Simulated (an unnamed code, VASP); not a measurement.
## B31N31O (V_B-O_N): VASP beside the unnamed code

Aim: how closely do two programs agree when they are given the same cell, functional and k mesh? The cell is taken from a series of runs on this material, whose earlier steps may have relaxed, scaled, displaced or heated it; both programs get it as it stands.

Program: the unnamed code. Level of theory: plane waves, with VASP 6.6.1 beside it; PBE0. Results are calculated unless marked as measured.

**1. The structure**

The cell holds 63 atoms: 31 B, 31 N and 1 O. Its edges and angles: a = 7.249 Å, b = 7.249 Å, c = 7.249 Å, α = 90.0°, β = 90.0°, γ = 90.0°. It derives from BN (BN (F-43m)). Nearest the centre at fractional (0.438, 0.438, 0.438): O63 at 0.92 Å, B8 at 1.98 Å, B11 at 1.99 Å, B18 at 1.99 Å, N45 at 2.15 Å, N52 at 2.15 Å, N55 at 2.15 Å, N36 at 2.66 Å.

Coordinates:

```
B N O
1.0
     7.24933    0.00000    0.00000
     0.00000    0.00000   -7.24933
     0.00000    7.24933    0.00000
B N O
31 31 1
Direct
  0.00092 0.00050 0.99948
  0.99978 0.25110 0.25007
  0.25151 0.99937 0.25007
  0.25151 0.25110 0.99834
  0.00034 0.99992 0.50063
  0.00123 0.24972 0.74909
  0.25014 0.00082 0.74909
  0.24945 0.24903 0.50077
  0.00034 0.50165 0.99890
  0.00123 0.75011 0.24870
  0.24945 0.50178 0.24801
  0.25014 0.75011 0.99980
  0.00015 0.49993 0.49890
  0.99997 0.75049 0.74947
  0.25206 0.50384 0.74876
  0.25206 0.74979 0.50282
  0.50207 0.99992 0.99890
  0.50220 0.24904 0.24801
  0.75053 0.00081 0.24870
  0.75053 0.24972 0.99979
  0.50034 0.99974 0.49890
  0.50427 0.25165 0.74876
  0.75091 0.99956 0.74947
  0.75020 0.25165 0.50283
  0.50034 0.49993 0.99872
  0.50427 0.74977 0.25064
  0.75019 0.50386 0.25063
  0.75091 0.75049 0.99854
  0.50056 0.74773 0.74671
  0.74814 0.50013 0.74670
  0.74813 0.74771 0.49910
  0.12496 0.12454 0.37358
  0.12496 0.37461 0.12352
  0.37502 0.12454 0.12352
  0.12567 0.12525 0.87404
  0.12693 0.37522 0.62227
  0.37564 0.12652 0.62227
  0.37597 0.37555 0.87362
  0.12693 0.62330 0.37420
  0.12567 0.87506 0.12423
  0.37564 0.62329 0.12550
  0.37597 0.87464 0.37453
  0.12273 0.62491 0.87666
  0.12273 0.87768 0.62389
  0.35864 0.63971 0.63868
  0.37379 0.87600 0.87498
  0.62371 0.12652 0.37420
  0.62371 0.37523 0.12549
  0.87547 0.12525 0.12423
  0.87506 0.37555 0.37453
  0.62533 0.12231 0.87666
  0.64011 0.35824 0.63867
  0.87810 0.12231 0.62389
  0.87642 0.37337 0.87498
  0.64009 0.63968 0.35723
  0.62533 0.87768 0.12129
  0.87810 0.62491 0.12129
  0.87642 0.87600 0.37235
  0.62502 0.62460 0.87395
  0.62502 0.87498 0.62358
  0.87539 0.62460 0.62358
  0.87537 0.87495 0.87393
  0.36513 0.36472 0.36371
```

**2. The unnamed code: single point, PBE0**

The unnamed code runs on its default PAW (the set named soft_2) files.

A single point takes one fixed geometry, so differences don't come from the geometry; what else differs is listed under the comparison.

Input file input.yaml:

```yaml
crystal:
  lattice:
    - [7.24933471, 0.0, 0.0]
    - [0.0, 0.0, -7.24933471]
    - [0.0, 7.24933471, 0.0]
  atoms:
    - { symbol: B, position: [0.00091817952, 0.00050211209, -0.00051825532] }
    - { symbol: B, position: [-0.00022062385, 0.25109748659, 0.2500740476] }
    - { symbol: B, position: [0.25151231526, -0.00063475552, 0.25007406611] }
    - { symbol: B, position: [0.25151284136, 0.25109518359, -0.00165708982] }
    - { symbol: "N", position: [0.12495596196, 0.12454003185, 0.3735835498] }
    - { symbol: "N", position: [0.12495635614, 0.37460665134, 0.12351992832] }
    - { symbol: "N", position: [0.37502373336, 0.12454244777, 0.12352010415] }
    - { symbol: O, position: [0.36513237012, 0.36471959635, 0.36370559298] }
    - { symbol: B, position: [0.00033944803, -7.774381e-05, 0.50062913947] }
    - { symbol: B, position: [0.00123096255, 0.24971725323, 0.74909121349] }
    - { symbol: B, position: [0.2501368377, 0.00081642939, 0.7490930016] }
    - { symbol: B, position: [0.24945017958, 0.24903075638, 0.50076528816] }
    - { symbol: "N", position: [0.12566758421, 0.12525093325, 0.8740350622] }
    - { symbol: "N", position: [0.12693056649, 0.3752235568, 0.62227487564] }
    - { symbol: "N", position: [0.37564039789, 0.12651559584, 0.62227321972] }
    - { symbol: "N", position: [0.37596727084, 0.3755500873, 0.87361878382] }
    - { symbol: B, position: [0.00033668355, 0.50165441182, -0.00109730762] }
    - { symbol: B, position: [0.00122785381, 0.75011418407, 0.2486970218] }
    - { symbol: B, position: [0.24944921695, 0.50178488261, 0.24801142668] }
    - { symbol: B, position: [0.25013773466, 0.75011269027, -0.00020198763] }
    - { symbol: "N", position: [0.12692888906, 0.62329655601, 0.3742010465] }
    - { symbol: "N", position: [0.12566855422, 0.87505705803, 0.12423197539] }
    - { symbol: "N", position: [0.37564209954, 0.62329410893, 0.12549590899] }
    - { symbol: "N", position: [0.37596656147, 0.87464003063, 0.37452973619] }
    - { symbol: B, position: [0.00014945893, 0.49992584175, 0.49890374561] }
    - { symbol: B, position: [-2.715741e-05, 0.7504937621, 0.74947093396] }
    - { symbol: B, position: [0.25206007965, 0.50384302003, 0.74876463143] }
    - { symbol: B, position: [0.25205783713, 0.74978818701, 0.50282365549] }
    - { symbol: "N", position: [0.1227292407, 0.62491457984, 0.87666010871] }
    - { symbol: "N", position: [0.12272684669, 0.87768186066, 0.62389079457] }
    - { symbol: "N", position: [0.35863791409, 0.6397088562, 0.63868457571] }
    - { symbol: "N", position: [0.37379397111, 0.87600284889, 0.87498463842] }
    - { symbol: B, position: [0.50207436289, -7.641274e-05, -0.00109611957] }
    - { symbol: B, position: [0.50219821345, 0.2490386026, 0.24801462163] }
    - { symbol: B, position: [0.75052999656, 0.00081372515, 0.24869934108] }
    - { symbol: B, position: [0.75052753938, 0.24972213953, -0.00020510413] }
    - { symbol: "N", position: [0.62371166493, 0.12651503599, 0.37420166664] }
    - { symbol: "N", position: [0.62371070094, 0.37522622773, 0.12549469413] }
    - { symbol: "N", position: [0.8754716337, 0.12525252201, 0.12423193679] }
    - { symbol: "N", position: [0.87505657164, 0.375550443, 0.37452743397] }
    - { symbol: B, position: [0.50034161068, -0.00026413071, 0.49890414667] }
    - { symbol: B, position: [0.50426587449, 0.2516532307, 0.74875502571] }
    - { symbol: B, position: [0.7509142232, -0.00044050048, 0.74947108333] }
    - { symbol: B, position: [0.75019990149, 0.25164796426, 0.50282826132] }
    - { symbol: "N", position: [0.62533469611, 0.12231445808, 0.87665937459] }
    - { symbol: "N", position: [0.64011275806, 0.35823535229, 0.63866550823] }
    - { symbol: "N", position: [0.87809979699, 0.12230957561, 0.62388799019] }
    - { symbol: "N", position: [0.8764179611, 0.37337437579, 0.87498140326] }
    - { symbol: B, position: [0.50034073787, 0.49992514236, -0.00128333331] }
    - { symbol: B, position: [0.5042729353, 0.74977176319, 0.25063769578] }
    - { symbol: B, position: [0.75019100105, 0.50385860713, 0.25063464679] }
    - { symbol: B, position: [0.75091179001, 0.75049375866, -0.00145807248] }
    - { symbol: "N", position: [0.64009369461, 0.63967569373, 0.3572303507] }
    - { symbol: "N", position: [0.62533382395, 0.87768119841, 0.12129345795] }
    - { symbol: "N", position: [0.87809879651, 0.62491304315, 0.1212896041] }
    - { symbol: "N", position: [0.87641860047, 0.87600271155, 0.37235227179] }
    - { symbol: B, position: [0.5005584964, 0.74772580173, 0.74670500256] }
    - { symbol: B, position: [0.74813625318, 0.5001328298, 0.7466964654] }
    - { symbol: B, position: [0.74812868741, 0.74771377541, 0.49910357872] }
    - { symbol: "N", position: [0.62502063834, 0.62460313356, 0.87395343061] }
    - { symbol: "N", position: [0.62501980913, 0.87497608114, 0.62357966257] }
    - { symbol: "N", position: [0.87539062233, 0.62460174585, 0.62357779041] }
    - { symbol: "N", position: [0.87537013741, 0.8749520241, 0.87393051873] }
  host:
    repeats: [2, 2, 2]
    atoms:
      - { symbol: B, position: [0.0, 0.0, 0.0] }
      - { symbol: B, position: [0.0, 0.5, 0.5] }
      # ... 6 more atoms of the perfect host
basis:
  ecutwfc: 420
  xc_grid: 2
hamiltonian:
  xc: pbe0
kpoints:
  mp_grid: { grid: [1, 1, 1] }
magnetization:
  spin_polarized: true
  initial_magnetization: 2
  spin_locking: { lock_magnetization: hard }
scf:
  occupations: { method: fermi_dirac, width: 0.01 }
  max_iter: 80
  n_extra_bands: 16
  lower_state_search: "off"
output:
  forces: true
checkpoint:
  read: "../exc.ground.q0_M2.run"
  write: "../exc0_q0_M2.ground.l1.6.run"
  compress: false
  write_wavefunctions: false
  write_every: 100000
```

Run with:

```
$ dft run input.yaml --threads 4 --pin off --max-ram 11304MiB --backend cpu --events-out ev --progress --plain --runs-dir out
```

Numbers of over 12 decimals in the logs are rounded to 6 here.

The program printed:

```text
Warning: at least one further symmetry operation maps every atom of the structure, as the run holds it, onto an atom to within 2.59e-5 (fractional), and is not used: no operation is sought that the atoms, as the run holds them, miss by more than 2.00e-5, twice crystal.symmetry.tolerance (1.0e-5). The run uses 1 unitary operations. The run imposes no operation that its atoms and lattice do not hold. Figures that only  [...]
Warning: the band count 144 (scf.n_extra_bands) hosts the net moment |M| = 2.0000 μB (N_el = 254) but caps the reachable moment at 2·n_bands − N_el = 34.0000 μB, below the 191 bands that the automatic rule leaves for it — a moment growing past the seed, or the majority channel's smearing tail, pins there with fewer empty majority states than that count leaves; raise or omit scf.n_extra_bands unless the cap is intended
Warning: checkpoint.read: the run can stay near the saved state's solution: 63 site(s) moved relative to the saved geometry (max |Δs| = 7.165e-3 fractional); the SCF starts from the saved state under `checkpoint.density_extrapolation: transplant`, in force with no word given; its orbitals are not used off its sites. A run without `checkpoint.read` takes nothing of the state. A lower free energy from it at the same positions (and U, V and field ramp, if any), with starting moments typed, shows a solution that this start missed, and an equal or higher one rules none out (checkpoint.read, Limitations, in the input reference)
scf.n_extra_bands = 16 over 128 filled bands (N_el = 254.0): the run solves 144 bands
Engine: dft, aarch64-unknown-linux-gnu
Pseudopotentials: kind: paw
Pseudopotential: B, paw, valence charge 3, recommended cutoff 420 eV (normal), B.paw
Pseudopotential: N, paw, valence charge 5, recommended cutoff 420 eV (normal), N.paw
Pseudopotential: O, paw, valence charge 6, recommended cutoff 420 eV (normal), O.paw
Functional definition: PBE0
  parameter a = 0.25
  parameter kappa = 0.804
  parameter beta = 0.066725
  exchange = (1 - a)*pbe_x(kappa = kappa, mu = beta*pi^2/3) + a*exact_x
  correlation = pbe_c(beta = beta)
Crystal: 63 atoms, lattice volume = 380.973 Å³
Basis set: ecut = 420 eV, 7441 PW (Γ), exchange–correlation on 100×100×100 points (8 copies of the dense FFT grid, shifted against one another)
Bands: 144, of which v1, the nominal top of the filled ones, is band 127 counted from 1 (126 counted from 0)
Symmetry: 1 space group operations
Space group: P1 (ITA 1), of the structure as read, at distance tolerance 7.2e-5 Å
Magnetic group: BNS 1.1 (UNI 1), of the structure as read, at distance tolerance 7.2e-5 Å
k-points: 1
Non-local potential: B, projectors of the file, l = 0: 2, l = 1: 2, l = 2: 1
Non-local potential: N, projectors of the file, l = 0: 2, l = 1: 2, l = 2: 1
Non-local potential: O, projectors of the file, l = 0: 2, l = 1: 2, l = 2: 1
PAW form: soft (Blöchl's): semilocal exchange-correlation on the pseudo side does not see the compensation charge
PAW frozen core: B, regenerated for the run's functional, and the local potential with it (the file was generated under x = pbe(κ = 0.804, μ = 0.219515), c = pbe(β = 0.066725))
PAW frozen core: N, regenerated for the run's functional, and the local potential with it (the file was generated under x = pbe(κ = 0.804, μ = 0.219515), c = pbe(β = 0.066725))
PAW frozen core: O, regenerated for the run's functional, and the local potential with it (the file was generated under x = pbe(κ = 0.804, μ = 0.219515), c = pbe(β = 0.066725))
PAW one-centre angular grid: B, 110 points (default); XC on 64 Gauss nodes
PAW one-centre angular grid: N, 110 points (default); XC on 64 Gauss nodes
PAW one-centre angular grid: O, 110 points (default); XC on 64 Gauss nodes
Initial density: read from a saved state, or passed on in memory by an earlier SCF of this step, an earlier step, the calling program or the single point that the run made first, carried with its atoms to this geometry
Starting moments: Σ|m| = 2 μB on 63 of 63 sites; this step starts from the density that it was given
Initial wavefunctions: pseudopotential atomic-orbital guess
Functional: x = pbe(κ = 0.804, μ = 0.219515), c = pbe(β = 0.066725), warm-up for x = 0.75 pbe(κ = 0.804, μ = 0.219515) + 0.25 exact, c = pbe(β = 0.066725)
[...]
Free energy (F): -17379.622882 eV
Frozen-core exchange: fock
Harris-Foulkes:  -17379.622882 eV  (|F-HF|=1.82e-10)
Internal energy: -17379.622882 eV  (E = F + TS)
E sigma→0 (E₀):  -17379.622882 eV
Fermi energy:    11.276480 (↑ 12.788918, ↓ 11.276480) eV
--- Per-component energies (eV) ---
  E_band       = 231.446579
  E_kinetic    = 5922.304440
  E_local      = -5953.121000  (includes V_loc(G=0)·N_el)
  E_nonlocal   = 1769.042910
  E_hartree    = 1710.727938
  E_xc         = -2299.961389
  E_vxc        = -2859.474696  (∫ρ·V_xc dr)
  E_exx        = -729.717760  (= α·E_x^exact, valence–valence)
  E_paw        = -6499.381786  (= ΣΔE_a)
  E_vpaw       = -609.331638  (= ΣTr[D̂ρ^β])
  E_aug_tail   = 0.005669  (compensation charges beyond the density's cutoff)
  E_ewald      = -11298.435938
  E_core_change = -1.085968  (= ΣΔE_core)
  E_smearing   = -0.000000  (= −TS)
  E_closure    = 0.000002  (closes the sum)
  Σ components = -17379.622882   (vs F -17379.622882, Δ=3.64e-12)
--- Forces (eV/Å), atoms counted from 1 ---
  atom   1  B     -0.02246285    -0.02243640     0.02238821
  atom   2  B      0.07390661    -0.19451206     0.19476863
  atom   3  B     -0.19440759    -0.19452494    -0.07382726
  atom   4  B     -0.19478951     0.07415730     0.19461172
  atom   5  N      0.04098984     0.39604835    -0.04078157
  atom   6  N      0.04092600     0.04026710    -0.39571859
  atom   7  N      0.39562481     0.04052322    -0.04056843
  atom   8  O     -0.18589614    -0.18690443     0.18594122
  atom   9  B     -0.00357429    -0.83432862     0.00336255
  atom  10  B      0.05339076     0.09180670     0.01950336
  atom  11  B     -0.01981200     0.09168750    -0.05324897
  atom  12  B     -0.04578442    -0.63826013     0.04474067
  atom  13  N      0.08812680     0.01343518    -0.08795763
  atom  14  N      0.03176603     0.20266302    -0.21664429
  atom  15  N      0.21685811     0.20309280    -0.03150110
  atom  16  N      0.18457526    -0.11433207    -0.18479099
  atom  17  B     -0.00292095    -0.00348646     0.83457581
  atom  18  B      0.05396675    -0.01965495    -0.09169817
  atom  19  B     -0.04540709    -0.04462760     0.63771260
  atom  20  B     -0.01976450     0.05328349    -0.09190445
  atom  21  N      0.03202135     0.21705597    -0.20250486
  atom  22  N      0.08786246     0.08745270    -0.01328557
  atom  23  N      0.21650703     0.03153905    -0.20258993
  atom  24  N      0.18465725     0.18461960     0.11399936
[...]
atom  56  N      0.07090266     0.36187999    -0.07083334
  atom  57  B     -0.27383106     0.46672804    -0.46717078
  atom  58  B      0.46774795     0.46732874     0.27249903
  atom  59  B      0.46828827    -0.27135471    -0.46789295
  atom  60  N     -0.00741762    -0.22908503     0.00732587
  atom  61  N     -0.00718739    -0.00669927     0.22940065
  atom  62  N     -0.22931432    -0.00647421     0.00692347
  atom  63  N      0.05964542     0.05995672    -0.05982971
  max |Σ_I F_I| component: 3.65e-5 eV/Å
--- Band table (eV) ---
  k-point 0 ↑: bands = [... 123 lower, 8.4923, 8.4930, 9.5143, 9.5336, 9.5340, 16.0364]
  k-point 0 ↓: bands = [... 123 lower, 9.1340, 9.1341, 9.9905, 12.5689, 12.5700, 16.0417]
  guard bands above this table: 15 of the run's 144 bands. The solve was not asked for them (output.publish_guard_bands: true or output.eigenvalues: true publishes all)
```

It took 46 s on 4 threads of Arm Neoverse V1, shared host; peak memory 0.95 GiB.

(Part 1 of 2 ends here.)

[Lines on the potential files, build, host, timing and source positions are cut from VASP's logs without a mark.]

[Logs are printed without paths, hosts, clocks, repeated set-up lines and the standing remarks that a program may print on its own settings, such as how far it seeks lower states.]

[Hosts, paths, dates, database ids (printed as entryN), source tags and the programs' standing remarks are cut or masked in the printed files.]

[VASP runs that did not converge can be left out without a line of their own.]
